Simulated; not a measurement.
Level of theory: DFT PBE, scalar-relativistic, plane waves, PAW, and for the lanthanide a 4f-in-core norm-conserving potential. All cells share a 660 eV cutoff and Γ-centred k meshes spaced at most about 0.3 Å⁻¹ (about 0.25 or finer for metals, 2π included). No spin polarisation.

Temperature and zero-point effects are left out.

Compare these two cells of LiPrP3, each relaxed at this level.

A.

```xyz
5
Lattice="5.5650 0.0000 0.0000 -2.7825 4.8194 0.0000 0.0000 0.0000 6.6263" Properties=species:S:1:pos:R:3 pbc="T T T"
Li    0.0000    0.0000    0.0000
Pr    0.0000    0.0000    3.3132
P     2.7825    0.0000    3.3132
P    -1.3912    2.4097    3.3132
P     1.3912    2.4097    3.3132
```

B.

```xyz
5
Lattice="5.4741 0.0000 0.0000 0.0000 5.4741 0.0000 0.0000 0.0000 5.4741" Properties=species:S:1:pos:R:3 pbc="T T T"
Li    0.0000    0.0000    0.0000
Pr    2.7371    2.7371    2.7371
P     2.7371    0.0000    2.7371
P     2.7371    2.7371    0.0000
P     0.0000    2.7371    2.7371
```

Task: Which is lower in energy, and by how much?

Result: A is lower, by 127 meV/atom. A has space group P6/mmm (No. 191), 35.5 Å³/atom and no gap on its mesh; B has the cubic perovskite type, space group Pm-3m (No. 221), 32.8 Å³/atom and no gap. Counting P atoms around Li and Pr (those within 1.25 times the shortest such distance or 1.15 times the sum of covalent radii, 1.27 where that leaves under three; the shortest distance is added where it exceeds 1.18 times the sum of covalent radii), A has Li 12 from 4.3 Å, Pr 6 and B has Li 12 from 3.9 Å, Pr 6. The lower one is the more open, so pressure narrows the difference. Even the lower one lies +0.39 eV/atom against the reference forms of the elements (uncorrected), so neither is stable at this level. In A, Li is surrounded by 2 Pr at 3.31 Å; Pr has 6 P at 2.78 Å and 2 Li at 3.31 Å; P has 2 Pr at 2.78 Å and 4 P at 2.78 Å. In B, Li has 12 P at 3.87 Å (long against the sum of covalent radii); Pr has 6 P at 2.74 Å; P has 2 Pr at 2.74 Å, 4 Li at 3.87 Å and 8 P at 3.87 Å. Both come from invented guesses. The lowest form computed isn't among them: it has space group P-6m2 (No. 187), 22.2 Å³/atom and lies 0.73 eV/atom below the best shown.

In P6/mmm, Pm-3m an odd number of valence electrons (the lanthanide is held trivalent, its 4f shell in the core) allows no gap without spin; another valence of the lanthanide, a larger cell or a magnetic state could open one. Cells relaxed within their symmetry can be saddle points. Some structure types and database cells were kept out of the candidates from the start, so a known form may be missing.

The lanthanide is trivalent by construction, without f bands, f moments or other valences.
